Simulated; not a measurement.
Theory: DFT PBE, scalar-relativistic, plane waves, PAW. Settings: cutoff 420 eV, Γ-centred meshes spaced at most about 0.3 Å⁻¹, and about 0.25 Å⁻¹ or finer for metals (2π included), Gaussian smearing. No spin polarisation.

Temperature and zero-point effects are left out.

Two relaxed structures of SiGe3Ru:

A.

```yaml
crystal:
  lattice:
    - [5.87378, 0.00000, 0.00000]
    - [-2.93689, 5.08684, 0.00000]
    - [0.00000, 0.00000, 5.86135]
  atoms:
    - { symbol: Si, position: [0.00000, 0.00000, 0.50000] }
    - { symbol: Si, position: [0.00000, 0.00000, 0.00000] }
    - { symbol: Ge, position: [0.36985, 0.95657, 0.75000] }
    - { symbol: Ge, position: [0.58672, 0.63015, 0.75000] }
    - { symbol: Ge, position: [0.04343, 0.41328, 0.75000] }
    - { symbol: Ge, position: [0.04343, 0.63015, 0.25000] }
    - { symbol: Ge, position: [0.36985, 0.41328, 0.25000] }
    - { symbol: Ge, position: [0.58672, 0.95657, 0.25000] }
    - { symbol: Ru, position: [0.66667, 0.33333, 0.00000] }
    - { symbol: Ru, position: [0.66667, 0.33333, 0.50000] }
```

B.

```yaml
crystal:
  lattice:
    - [3.92073, 0.00000, 0.00000]
    - [0.00000, 3.92073, 0.00000]
    - [0.00000, 0.00000, 6.60953]
  atoms:
    - { symbol: Si, position: [0.00000, 0.00000, 0.16431] }
    - { symbol: Ge, position: [0.00000, 0.50000, 0.45218] }
    - { symbol: Ge, position: [0.50000, 0.00000, 0.45218] }
    - { symbol: Ge, position: [0.50000, 0.50000, 0.03616] }
    - { symbol: Ru, position: [0.50000, 0.50000, 0.66778] }
```

Question: Which is lower in energy, and by how much?

Answer: A is lower, by 290 meV/atom. A has space group P-6c2 (No. 188), 17.5 Å³/atom and no gap on its mesh; B has space group P4mm (No. 99), 20.3 Å³/atom and no gap. Counting Ge or Si atoms around Ru (for each partner element, those within 1.25 times its shortest distance or 1.15 times the sum of covalent radii, where it is the nearest in units of that sum or under 1.3), A has Ru 6 and B has Ru 5. The denser one is the lower, and pressure would at first widen the difference. Even the lower one lies +0.18 eV/atom against the reference forms of the elements (uncorrected), so neither is stable at this level. In A, Si is surrounded by 6 Ge at 2.74 Å and 2 Si at 2.93 Å; Ge has 2 Ru at 2.50 Å, 2 Si at 2.74 Å and 2 Ge at 2.78 Å; Ru is surrounded by 6 Ge at 2.50 Å. In B, Si is surrounded by 4 Ge at 2.73 Å and 4 Ge at 2.90 Å; around Ge on a site of symmetry 2mm lie 2 Ru at 2.42 Å, 2 Si at 2.73 Å and 4 Ge at 2.77 Å; Ru has 5 Ge at 2.42–2.43 Å; 1 more site not described. Both come from invented guesses.

Cells relaxed within their symmetry can be saddle points.
